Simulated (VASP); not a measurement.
**Mg$_{2}$Si (strained antifluorite): a PBE single-point calculation in VASP**

INCAR

```
NELM = 120
PREC = Accurate
LCHARG = .TRUE.
ENCUT = 520
NSW = 0
NBANDS = 11
LWAVE = .FALSE.
LREAL = .FALSE.
ISIF = 2
LELF = .TRUE.
IBRION = -1
ISMEAR = -1
SIGMA = 0.02
GGA = PE
EDIFF = 1E-7
LASPH = .TRUE.
```

KPOINTS

```
KPOINTS created by Atomic Simulation Environment
0
Gamma
8 8 8
0 0 0
```

KPOINTS_OPT

```
special points
6
Reciprocal
0.0000000000 0.0000000000 0.0000000000 1
0.5000000000 0.0000000000 0.5000000000 1
0.6250000000 0.2500000000 0.6250000000 1
0.3750000000 0.3750000000 0.7500000000 1
0.5000000000 0.5000000000 0.5000000000 1
0.5000000000 0.2500000000 0.7500000000 1
```

POSCAR

```
Si Mg
 1.0000000000000000
     0.0698756382250001    3.1689631853250000    3.1689631853255511
     3.1689631853250000    0.0698756382250001    3.1689631853255511
     3.2388388236000001    3.2388388236000001    0.0000000000511027
 Si  Mg
   1   2
Cartesian
 -0.0000000000000000  0.0000000000000000 -0.0000000000000000
  1.6194194117875844  1.6194194117875842  1.5738008408985209
  4.8582582353624151  4.8582582353624151  4.7641255298036818
```

VASP ran with the recommended PBE PAW datasets (8 valence electrons in the cell).

Command

```
mpirun -np 1 vasp_std
```

From OUTCAR

```
k-points           NKPTS =     95   k-points in BZ     NKDIM =     95   number of bands    NBANDS=     11

   NELECT =       8.0000    total number of electrons

   dimension x,y,z NGX =    36 NGY =   36 NGZ =   36
   dimension x,y,z NGXF=    72 NGYF=   72 NGZF=   72

  energy-cutoff  :      520.00
  volume of cell :       63.62
      direct lattice vectors                 reciprocal lattice vectors
     0.069875638  3.168963185  3.168963185    -0.161337811  0.161337811  0.157780312
     3.168963185  0.069875638  3.168963185     0.161337811 -0.161337811  0.157780312
     3.238838824  3.238838824  0.000000000     0.154376314  0.154376314 -0.157780312

 k-points in reciprocal lattice and weights: KPOINTS created by Atomic Simulation Env
   0.00000000  0.00000000  0.00000000       0.002
   0.12500000 -0.00000000  0.00000000       0.008
   0.25000000 -0.00000000  0.00000000       0.008
   0.37500000 -0.00000000 -0.00000000       0.008
   0.50000000 -0.00000000  0.00000000       0.004
   0.12500000  0.12500000  0.00000000       0.004
   0.25000000  0.12500000 -0.00000000       0.008
   0.37500000  0.12500000 -0.00000000       0.008
   ...

 E-fermi :   3.7116

 k-point     1 :       0.0000    0.0000    0.0000
  band No.  band energies     occupation
      1      -5.5029      2.00000
      2       3.5267      1.99981
      3       3.6210      1.97868
      4       3.7581      0.17855
      5       5.4163      0.00000
      6       5.9732      0.00000
      7       6.3591      0.00000
      8       6.4738      0.00000
      9       9.2870      0.00000
     10       9.3084      0.00000
     11      10.1894      0.00000

 k-point     2 :       0.1250   -0.0000    0.0000
  band No.  band energies     occupation
      1      -5.3568      2.00000
      2       2.5929      2.00000
      3       3.3659      2.00000
      4       3.4931      1.99996
      5       5.5461      0.00000
      6       6.2746      0.00000
      7       6.6118      0.00000
      8       7.1587      0.00000
      9       8.6363      0.00000
     10       8.7036      0.00000
     11      10.3622      0.00000

 k-point     3 :       0.2500   -0.0000    0.0000
  band No.  band energies     occupation
      1      -4.9398      2.00000
      2       0.9433      2.00000
      3       3.0884      2.00000
      4       3.1846      2.00000
      5       5.1875      0.00000
      6       6.5071      0.00000
      7       6.7098      0.00000
      8       8.4216      0.00000
      9       8.5274      0.00000
     10       8.9219      0.00000
     11       9.8144      0.00000

 k-point     4 :       0.3750   -0.0000   -0.0000
  band No.  band energies     occupation
      1      -4.3571      2.00000
      2      -0.4541      2.00000
      3       2.8941      2.00000
      4       2.9643      2.00000
      5       4.8756      0.00000
      6       6.1858      0.00000
      7       6.3581      0.00000
      8       8.6826      0.00000
      9       9.7639      0.00000
     10      10.0465      0.00000
     11      10.9514      0.00000

 k-point     5 :       0.5000   -0.0000    0.0000
  band No.  band energies     occupation
      1      -4.0030      2.00000
      2      -1.0881      2.00000
      3       2.8287      2.00000
      4       2.8885      2.00000
      5       4.7655      0.00000
      6       6.0156      0.00000
      7       6.1939      0.00000
      8       8.5256      0.00000
      9      11.5440      0.00000
     10      11.7419      0.00000
     11      11.7836      0.00000

 k-point     6 :       0.1250    0.1250    0.0000
  band No.  band energies     occupation
      1      -5.3149      2.00000
      2       2.6303      2.00000
      3       2.9839      2.00000
      4       3.2920      2.00000
      5       5.6589      0.00000
      6       6.5357      0.00000
      7       6.7968      0.00000
      8       7.1765      0.00000
      9       7.9062      0.00000
     10       9.5362      0.00000
     11      11.1034      0.00000

 k-point     7 :       0.2500    0.1250   -0.0000
  band No.  band energies     occupation
      1      -4.9932      2.00000
      2       1.4524      2.00000
      3       2.6316      2.00000
      4       2.8423      2.00000
      5       5.4961      0.00000
      6       6.7953      0.00000
      7       6.9931      0.00000
      8       7.3268      0.00000
      9       8.8434      0.00000
     10       9.4535      0.00000
     11      10.8066      0.00000

 k-point     8 :       0.3750    0.1250   -0.0000
  band No.  band energies     occupation
      1      -4.4574      2.00000
      2       0.0633      2.00000
      3       2.3659      2.00000
      4       2.4673      2.00000
      5       5.2170      0.00000
      6       6.5338      0.00000
      7       7.0687      0.00000
      8       7.9423      0.00000
      9       9.9066      0.00000
     10      10.3785      0.00000
     11      10.8751      0.00000

 k-point     9 :       0.5000    0.1250   -0.0000
  band No.  band energies     occupation
      1      -3.9619      2.00000
      2      -0.8708      2.00000
      3       2.0513      2.00000
      4       2.5223      2.00000
      5       5.1071      0.00000
      6       6.2756      0.00000
      7       6.6376      0.00000
      8       9.1899      0.00000
      9      10.1960      0.00000
     10      11.4056      0.00000
     11      11.8966      0.00000

 k-point    10 :      -0.3750    0.1250    0.0000
  band No.  band energies     occupation
      1      -4.0695      2.00000
      2      -0.6847      2.00000
      3       1.9498      2.00000
      4       2.7713      2.00000
      5       5.2812      0.00000
      6       6.2829      0.00000
      7       6.4603      0.00000
      8       9.0324      0.00000
      9       9.4091      0.00000
     10      10.5789      0.00000
     11      12.1591      0.00000

 k-point    11 :      -0.2500    0.1250   -0.0000
  band No.  band energies     occupation
      1      -4.6260      2.00000
      2       0.4511      2.00000
      3       2.1051      2.00000
      4       3.1349      2.00000
      5       5.6267      0.00000
      6       6.5715      0.00000
      7       6.6012      0.00000
      8       7.8822      0.00000
      9       7.9120      0.00000
     10      10.6136      0.00000
     11      11.4699      0.00000

 k-point    12 :      -0.1250    0.1250    0.0000
  band No.  band energies     occupation
      1      -5.1129      2.00000
      2       1.7899      2.00000
      3       2.6448      2.00000
      4       3.4322      2.00000
      5       5.8463      0.00000
      6       6.3919      0.00000
      7       6.5193      0.00000
      8       7.5223      0.00000
      9       7.6945      0.00000
     10       9.6506      0.00000
     11      11.1318      0.00000

 k-point    13 :       0.2500    0.2500    0.0000
  band No.  band energies     occupation
      1      -4.7757      2.00000
      2       1.2041      2.00000
      3       2.2001      2.00000
      4       2.5717      2.00000
      5       4.8104      0.00000
      6       5.5035      0.00000
      7       8.3640      0.00000
      8       8.5537      0.00000
      9       9.0563      0.00000
     10      10.2188      0.00000
     11      12.4099      0.00000

 k-point    14 :       0.3750    0.2500   -0.0000
  band No.  band energies     occupation
      1      -4.3307      2.00000
      2       0.3750      2.00000
      3       1.8515      2.00000
      4       1.9751      2.00000
      5       4.5113      0.00000
      6       5.7661      0.00000
      7       8.4176      0.00000
      8       8.5740      0.00000
      9      10.7859      0.00000
     10      11.0339      0.00000
     11      12.2855      0.00000

 k-point    15 :       0.5000    0.2500   -0.0000
  band No.  band energies     occupation
      1      -3.8277      2.00000
      2      -0.3903      2.00000
      3       1.0494      2.00000
      4       2.0009      2.00000
      5       4.4061      0.00000
      6       7.1354      0.00000
      7       8.0989      0.00000
      8       8.1965      0.00000
      9      11.1091      0.00000
     10      11.4735      0.00000
     11      12.7107      0.00000

 k-point    16 :      -0.3750    0.2500    0.0000
  band No.  band energies     occupation
      1      -3.7101      2.00000
      2      -0.5075      2.00000
      3       0.6476      2.00000
      4       2.2699      2.00000
      5       4.6718      0.00000
      6       7.6225      0.00000
      7       7.7337      0.00000
      8       8.9734      0.00000
      9       9.3554      0.00000
     10      10.0797      0.00000
     11      12.3393      0.00000

 ...

  Total        0.2714304      0.2714304      0.2520534     -0.7948701     -0.0000000     -0.0000000
  in kB        6.8359470      6.8359470      6.3479389    -20.0187224     -0.0000000     -0.0000000
  external PRESSURE =       6.6732776 kB  Pullay stress =       0.0000000 kB

 POSITION                                       TOTAL-FORCE (eV/Angst)
 -----------------------------------------------------------------------------------
      0.00000      0.00000      0.00000         0.000000     -0.000000      0.000000
      1.61942      1.61942      1.57380         0.000000      0.000000     -0.018582
      4.85826      4.85826      4.76413        -0.000000     -0.000000      0.018582
 -----------------------------------------------------------------------------------
    total drift:                               -0.000000      0.000000     -0.000000

  FREE ENERGIE OF THE ION-ELECTRON SYSTEM (eV)
  ---------------------------------------------------
  free  energy   TOTEN  =        -8.8951521996 eV

  energy  without entropy=       -8.8950847501  energy(sigma->0) =       -8.89511847
```

| Item | Value |
| --- | --- |
| gap between bands v and c | -0.11 eV (bands overlap: a metal) |
| least direct gap | 1.66 eV |
| pressure | 0.7 GPa |
| largest force | 0.02 eV/Å |

Band v is the last that the valence electrons fill when counted band by band, and c is the next.

The run took about 27 s on one core of a shared host (Intel Xeon 6975P-C) and held 0.26 GiB at most.
